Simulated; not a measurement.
**TiMnF6: two electronic states of one cell**

An SCF can end in more than one state. Here TiMnF6, a known cell with elements exchanged on some sites, is run from each state found earlier: which lies lowest, and what else changes?

All numbers below are computed with an electronic-structure code (DFT, PBE, with U_eff = 2.92 eV on Mn d, U_eff = 5.77 eV on Ti d, plane waves, PAW).

**1. The structure**

Cell: a = 5.030 Å, b = 4.896 Å, c = 5.378 Å, α = 87.76°, β = 64.71°, γ = 119.29°. First neighbours, in Å: F1: 1 Ti at 1.77, 1 Mn at 2.30; F2: 1 Ti at 1.79, 1 Mn at 2.10; Ti3: 6 F at 1.63 to 1.96; F4: 1 Ti at 1.96, 1 Mn at 2.09; F5: 1 Ti at 1.79, 1 Mn at 2.09; F6: 1 Ti at 1.63, 1 Mn at 2.04; F7: 1 Ti at 1.93, 1 Mn at 2.01; Mn8: 6 F at 2.01 to 2.30.

Its coordinates follow in the input file.

The states: A, Mn8 down (collinear spin); B, no atom with a moment over 0.3 μB (no spin polarisation). Each run reads its own saved solution as saved_state.

**2. Run from state A**

File input.yaml:

```yaml
crystal:
  lattice:
    - [5.029114, 0.002274, -0.115252]
    - [-2.395836, 4.26879, 0.092399]
    - [2.401768, 1.490112, 4.574865]
  atoms:
    - { symbol: F, position: [0.867466, 0.703051, 0.714642] }
    - { symbol: F, position: [0.176759, 0.298058, 0.251768] }
    - { symbol: Ti, position: [0.028811, 0.490942, 0.504833], spin: 1.0 }
    - { symbol: F, position: [0.520987, 0.146372, 0.751428] }
    - { symbol: F, position: [0.467753, 0.849047, 0.265854] }
    - { symbol: F, position: [0.129615, 0.410882, 0.737176] }
    - { symbol: F, position: [0.869251, 0.604392, 0.273636] }
    - { symbol: Mn, position: [0.997987, 0.00664, 0.009752], spin: -4.5 }
kpoints:
  mp_grid: { grid: [5, 5, 4], shift: [0.0, 0.0, 0.5] }
magnetization:
  spin_polarized: true
scf:
  occupations: { method: gaussian, width: 0.1148 }
  lower_state_search: "off"
  max_iter: 200
hamiltonian:
  pseudopotentials: { kind: paw }
  xc: pbe
  hubbard:
    sites:
      - { species: Mn, l: d, u_eff: 2.92 }
      - { species: Ti, l: d, u_eff: 5.77 }
    projectors: all-electron-ortho-atomic
basis:
  ecutwfc: 420
  fft_grid_basis: typed
output:
  forces: true
  stress: true
  eigenvalues: true
  populations: true
  elf: true
  write_potential: true
  volumetric_format: npy
  dos:
    e_range: [-12, 8]
    de: 0.05
    projected: { site_lists: { F: [F], Mn: [Mn], Ti: [Ti] } }
checkpoint:
  read: saved_state
```

The log of the run, cut to the lines that bear on the results:

```text
Warning: checkpoint.read: basis.xc_grid differs: saved 1, current 2 (points along each axis for each point of the dense box; where the key is left out runs that use forces, runs that use the stress, dielectric runs by a finite field, finite-displacement phonons, runs of [...]
Warning: RAYON_NUM_THREADS=1 ignored (pool sized by the plan → 1); use --threads N
F: projections on atomic orbitals take those of the free atom [He] 2s2 2p5, of charge +0.00 (hamiltonian.pseudopotentials.projection_atoms); the dataset's partial waves leave at most 1.6e-8 of an orbital's norm unspanned inside its sphere
Ti: projections on atomic orbitals take those of the free atom [Ne] 3s2 3p6 3d2 4s2, of charge +0.00 (hamiltonian.pseudopotentials.projection_atoms); the dataset's partial waves leave at most 4.1e-7 of an orbital's norm unspanned inside its sphere
Mn: projections on atomic orbitals take those of the free atom [Ne] 3s2 3p6 3d5 4s2, of charge +0.00 (hamiltonian.pseudopotentials.projection_atoms); the dataset's partial waves leave at most 9.0e-7 of an orbital's norm unspanned inside its sphere
[...]
Pseudopotentials: kind: paw
Pseudopotential: F, paw, valence charge 7, recommended cutoff 420 eV (normal), F.paw
Pseudopotential: Ti, paw, valence charge 12, recommended cutoff 420 eV (normal), Ti.paw
Pseudopotential: Mn, paw, valence charge 15, recommended cutoff 420 eV (normal), Mn.paw
Functional definition: PBE
[...]
Crystal: 8 atoms, lattice volume = 99.140 Å³
[...]
SCF iter  10: F=-11249.656087 eV  HF=-11249.656087 eV  |F-HF|=1.03e-9  |Δ(HF+E_count)|=   1.13e-7  Δρ=2.74e-6 (↑1.54e-6 ↓2.74e-6)  dr2=9.52e-9  dr2_m=2.47e-9  M=-5.000 μB ∫|m|=5.010 μB  ethr=3.43e-11  ⟨swp⟩=5.0  Hψ=26051  notcnv=0
[...]
SCF converged after 10 iterations
Magnetization: -5.0000 μB (32.0000 up, 37.0000 down)
Absolute magnetization: 5.0098 μB (∫|ρ↑−ρ↓|, with the PAW one-centre terms)
Spin contamination: 0.0041 ħ² per cell (⟨S²⟩ above its minimum at these occupations)
[...]
Free energy (F): -11249.656087 eV
[...]
E sigma→0 (E₀):  -11249.656087 eV
Fermi energy:    6.538519 eV
[...]
--- Forces (eV/Å), atoms counted from 1 ---
  atom   1  F     -1.00030321     3.19187748     1.69867510
  atom   2  F      0.58804280    -2.07354610    -1.08459525
  atom   3  Ti    -6.67902200    -1.01408070    -3.14794596
  atom   4  F      0.32487250    -1.01500038    -0.17887486
  atom   5  F      0.78838744     2.04811830    -1.20172441
  atom   6  F      5.85184487     0.01672319     4.57653412
  atom   7  F     -0.56188694    -0.33566556    -0.65674606
  atom   8  Mn     0.68803158    -0.81845101    -0.00532839
[...]
--- Stress (GPa, compression-positive) ---
       21.895360      -4.262419       9.651882
       -4.262419      19.898545       1.211092
        9.651882       1.211092      22.796489
  P = ⅓ Tr σ = 21.5301 GPa (215.301 kbar)
--- Band table (eV; the first three rows and the last of 100) ---
[...]
Occupation matrices written to <dir>
--- Löwdin populations: 8 sites ---
  site symbol       q [e]    m [muB]
     0      F      7.4854    -0.0156
     1      F      7.4957    -0.0290
     2     Ti     10.2565    -0.0589
     3      F      7.5813    -0.0327
     4      F      7.4877    -0.0249
     5      F      7.3647    -0.0199
     6      F      7.5713    -0.0414
     7     Mn     13.5433    -4.7546
  spilling = 0.003101 (of n_electrons = 69.000000)
```

Wall time 69 s (1 thread of an x86-64 CPU, shared host); peak memory 0.69 GiB.

**3. What state A looks like**

States per cell by energy window, from dos.tsv and pdos.tsv (tetrahedra; eV from the Fermi level):

| from | to | total | up | down | F p | Mn d | Ti d |
| --- | --- | --- | --- | --- | --- | --- | --- |
| -10.0 | -9.0 | 0.28 | 0.00 | 0.28 | 0.21 | 0.02 | 0.03 |
| -9.0 | -8.0 | 2.27 | 1.00 | 1.27 | 1.79 | 0.10 | 0.27 |
| -8.0 | -7.0 | 7.79 | 4.00 | 3.81 | 6.46 | 0.33 | 0.75 |
| -7.0 | -6.0 | 7.52 | 3.50 | 4.02 | 6.57 | 0.42 | 0.34 |
| -6.0 | -5.0 | 8.75 | 4.40 | 4.36 | 8.02 | 0.47 | 0.13 |
| -5.0 | -4.0 | 8.05 | 3.95 | 4.11 | 7.40 | 0.54 | 0.05 |
| -4.0 | -3.0 | 4.32 | 1.16 | 3.16 | 2.28 | 1.98 | 0.03 |
| -3.0 | -2.0 | 1.08 | 0.00 | 1.08 | 0.32 | 0.70 | 0.03 |
| -2.0 | -1.0 | 0.92 | 0.00 | 0.92 | 0.28 | 0.59 | 0.02 |
| -1.0 | 0.0 | 0.00 | 0.00 | 0.00 | 0.00 | 0.00 | 0.00 |
| 0.0 | 1.0 | 0.00 | 0.00 | 0.00 | 0.00 | 0.00 | 0.00 |
| 1.0 | 2.0 | 3.77 | 1.78 | 1.99 | 0.47 | 0.07 | 3.03 |
| 2.0 | 3.0 | 2.23 | 1.22 | 1.01 | 0.32 | 0.05 | 1.75 |
| 3.0 | 4.0 | 5.06 | 4.07 | 0.99 | 0.36 | 3.16 | 1.15 |
| 4.0 | 5.0 | 3.32 | 2.17 | 1.15 | 0.46 | 1.14 | 1.22 |

On the mesh the valence top lies at -1.73 eV and the conduction bottom at 1.73 eV on this scale.

Gathered by element (positive charge: electrons given up): Löwdin charges also hold the electrons that the projection spills.

| element | atoms | Löwdin charge (e) | sphere moment, size (μB) |
| --- | --- | --- | --- |
| F | 6 | -0.58 to -0.36 | 0.01 to 0.03 |
| Ti | 1 | +1.74 | 0.03 |
| Mn | 1 | +1.45 | 4.12 |

Löwdin charges rest on a small set of atomic orbitals that misses 0.3 % of the electrons, so they need not add up to the cell's charge and can differ from Bader's even in sign.

Eigenvalues of the corrected shells' occupation matrices:

| atom | shell | spin | eigenvalues |
| --- | --- | --- | --- |
| Ti3 | d | up | 0.13 0.14 0.16 0.24 0.26 |
| Ti3 | d | down | 0.14 0.15 0.17 0.26 0.27 |
| Mn8 | d | up | 0.02 0.02 0.03 0.07 0.08 |
| Mn8 | d | down | 0.98 0.99 1.00 1.00 1.00 |

The main site moments: Mn8 down.

**4. State B: the run**

Changes to input.yaml since step 2:

```diff
@@ -8,3 +8,3 @@
     - { symbol: F, position: [0.176759, 0.298058, 0.251768] }
-    - { symbol: Ti, position: [0.028811, 0.490942, 0.504833], spin: 1.0 }
+    - { symbol: Ti, position: [0.028811, 0.490942, 0.504833] }
     - { symbol: F, position: [0.520987, 0.146372, 0.751428] }
@@ -13,3 +13,3 @@
     - { symbol: F, position: [0.869251, 0.604392, 0.273636] }
-    - { symbol: Mn, position: [0.997987, 0.00664, 0.009752], spin: -4.5 }
+    - { symbol: Mn, position: [0.997987, 0.00664, 0.009752] }
 kpoints:
@@ -17,3 +17,3 @@
 magnetization:
-  spin_polarized: true
+  spin_polarized: false
 scf:
```

The log of the run, cut to the lines that bear on the results:

```text
Warning: checkpoint.read: basis.xc_grid differs: saved 1, current 2 (points along each axis for each point of the dense box; where the key is left out runs that use forces, runs that use the stress, dielectric runs by a finite field, finite-displacement phonons, runs of [...]
Warning: RAYON_NUM_THREADS=1 ignored (pool sized by the plan → 1); use --threads N
F: projections on atomic orbitals take those of the free atom [He] 2s2 2p5, of charge +0.00 (hamiltonian.pseudopotentials.projection_atoms); the dataset's partial waves leave at most 1.6e-8 of an orbital's norm unspanned inside its sphere
Ti: projections on atomic orbitals take those of the free atom [Ne] 3s2 3p6 3d2 4s2, of charge +0.00 (hamiltonian.pseudopotentials.projection_atoms); the dataset's partial waves leave at most 4.1e-7 of an orbital's norm unspanned inside its sphere
[...]
Entropy (-TS):   -0.062980 eV (-7.873 meV/atom)
Fermi energy:    5.942084 eV
[...]
--- Forces (eV/Å), atoms counted from 1 ---
  atom   1  F     -0.89908642     3.57816647     2.05917137
  atom   2  F      0.22598036    -2.75784004    -1.59060506
  atom   3  Ti    -6.49369965    -0.98652032    -3.08606369
  atom   4  F     -0.48648226    -1.12804275     0.42544862
  atom   5  F      1.50998061     2.19139260    -1.73138343
  atom   6  F      6.30305429    -0.58520161     5.17761211
  atom   7  F     -1.19191778     0.42358978    -1.36778029
  atom   8  Mn     1.03217566    -0.73550426     0.11327681
[...]
--- Stress (GPa, compression-positive) ---
       15.454755      -3.986571       9.588244
       -3.986595      13.370909       2.210098
        9.588061       2.210055      15.186935
  P = ⅓ Tr σ = 14.6709 GPa (146.709 kbar)
--- Band table (eV; the first three rows and the last of 50) ---
[...]
Occupation matrices written to <dir>
--- Löwdin populations: 8 sites ---
  site symbol       q [e]
     0      F      7.4614
     1      F      7.4585
     2     Ti     10.2502
     3      F      7.5391
     4      F      7.4524
     5      F      7.3328
     6      F      7.5200
     7     Mn     13.7912
  spilling = 0.002818 (of n_electrons = 69.000000)
```

Wall time 52 s (1 thread of an x86-64 CPU, shared host); peak memory 0.58 GiB.

**5. What state B looks like**

Counts of states in windows (eV from the Fermi level; tetrahedra), total and projected:

| from | to | total | F p | Mn d | Ti d |
| --- | --- | --- | --- | --- | --- |
| -8.0 | -7.0 | 6.07 | 5.08 | 0.12 | 0.69 |
| -7.0 | -6.0 | 5.60 | 4.88 | 0.15 | 0.37 |
| -6.0 | -5.0 | 8.64 | 7.99 | 0.26 | 0.21 |
| -5.0 | -4.0 | 8.01 | 7.67 | 0.19 | 0.06 |
| -4.0 | -3.0 | 5.71 | 5.50 | 0.15 | 0.02 |
| -3.0 | -2.0 | 0.00 | 0.00 | 0.00 | 0.00 |
| -2.0 | -1.0 | 1.98 | 0.15 | 1.79 | 0.03 |
| -1.0 | 0.0 | 2.19 | 0.21 | 1.95 | 0.02 |
| 0.0 | 1.0 | 1.84 | 0.12 | 1.70 | 0.02 |
| 1.0 | 2.0 | 1.47 | 0.08 | 0.76 | 0.56 |
| 2.0 | 3.0 | 8.53 | 1.06 | 2.70 | 4.40 |
| 3.0 | 4.0 | 0.00 | 0.00 | 0.00 | 0.00 |
| 4.0 | 5.0 | 2.16 | 0.38 | 0.06 | 1.32 |

Gathered by element (positive charge: electrons given up): Löwdin charges also hold the electrons that the projection spills.

| element | atoms | Löwdin charge (e) |
| --- | --- | --- |
| F | 6 | -0.54 to -0.33 |
| Ti | 1 | +1.75 |
| Mn | 1 | +1.21 |

The Löwdin projection spills 0.3 % of the electrons and depends on the orbitals chosen; where it disagrees with Bader's partition, neither is an observable.

Eigenvalues of the corrected shells' occupation matrices:

| atom | shell | spin | eigenvalues |
| --- | --- | --- | --- |
| Ti3 | d | each | 0.14 0.14 0.17 0.25 0.27 |
| Mn8 | d | each | 0.09 0.11 0.53 0.99 0.99 |

**6. Comparison**

| state | free energy (meV/atom) | largest site moment (μB) | size of the net moment (μB/cell) | gap (eV) | pressure (GPa) | largest force (eV/Å) | SCF cycles |
| --- | --- | --- | --- | --- | --- | --- | --- |
| A | 0.0 | 4.12 | 5.00 | 3.45 | 21.5 | 7.45 | 10 |
| B | 529.6 | – | – | metal | 14.7 | 8.18 | 38 |

State A wins by 529.6 meV per atom over B. They differ in kind: A is gapped, B is a metal. The atoms are far from rest (forces to 8.2 eV/Å), so order and character hold for this geometry alone. At the same volume their pressures differ by 6.9 GPa, the state with the larger moments having the higher pressure, so it wants the larger volume. Not all runs allow spin: where it is off, the gap in energy is mostly the cost of forbidding moments, not two ends of one search.

Caveats: an odd count of electrons without spin polarisation forces a partly filled band; the k mesh is coarse for a cell without a gap; atoms or cell far from equilibrium.
